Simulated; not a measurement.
The guess for As2Se was proposed by analogy with related compounds (Pmmn, No. 59). Its size is a guess.

```
CELL_PARAMETERS angstrom
3.75000 0.00000 0.00000
0.00000 9.80000 0.00000
0.00000 0.00000 4.50000
ATOMIC_POSITIONS crystal
As 0.50000 0.31600 0.88200
As 0.50000 0.68400 0.88200
As 0.00000 0.81600 0.11800
As 0.00000 0.18400 0.11800
Se 0.50000 0.50000 0.23600
Se 0.00000 0.00000 0.76400
```

The calculation used an electronic-structure code, DFT PBE, scalar-relativistic, plane waves, PAW. Cutoff 420 eV, Gaussian smearing, Γ-centred meshes. Cell and atoms relax first on a coarse mesh, the cell is then made exact in the group found at 0.06 to 0.08 Å, and last on a converged mesh; the steps can't lower the symmetry of their start. No spin polarisation.

A guess keeps its type if space group and coordination stay and the shape of the cell changes little (axis ratios within about 15 %, angles within 6°); the volume may change.

Question: Will the relaxed cell still be of the starting type?

Answer: It keeps its type. The symmetry stays Pmmn (No. 59). The volume per atom grows by 9.7 %, from 27.6 to 30.2 Å³. The shortest distance goes from 2.41 Å (As–Se) to 2.43 Å (As–Se). Counting neighbours within 15 % of an atom's shortest distance, the start has As 3, Se 2 and the end As 3, Se 2.

The last run used an 8×4×8 mesh (in the run's order of axes) for its 6-atom cell and Gaussian smearing of 0.10 eV. Weakly bound directions are ill-defined at this level, which has no dispersion term. Symmetry constrained the relaxation, so the result can be a saddle point. Another cell of the same search, in P-3m1, lies 37 meV/atom lower, so this cell isn't the stable form at this level.

Run times: 3 of the runs behind this (PBE cell relaxation; inputs of 6 to 9 atoms) took 82 s to 13 min of wall time each, on one thread of Intel Xeon at 2.5 GHz (Skylake/Cascade Lake). Launch command: `dft run input.yaml --threads 1 --pin off --max-ram 2560MiB --backend cpu --events-out ev --progress --plain --runs-dir out`. The hosts were shared, and the program was a development build.
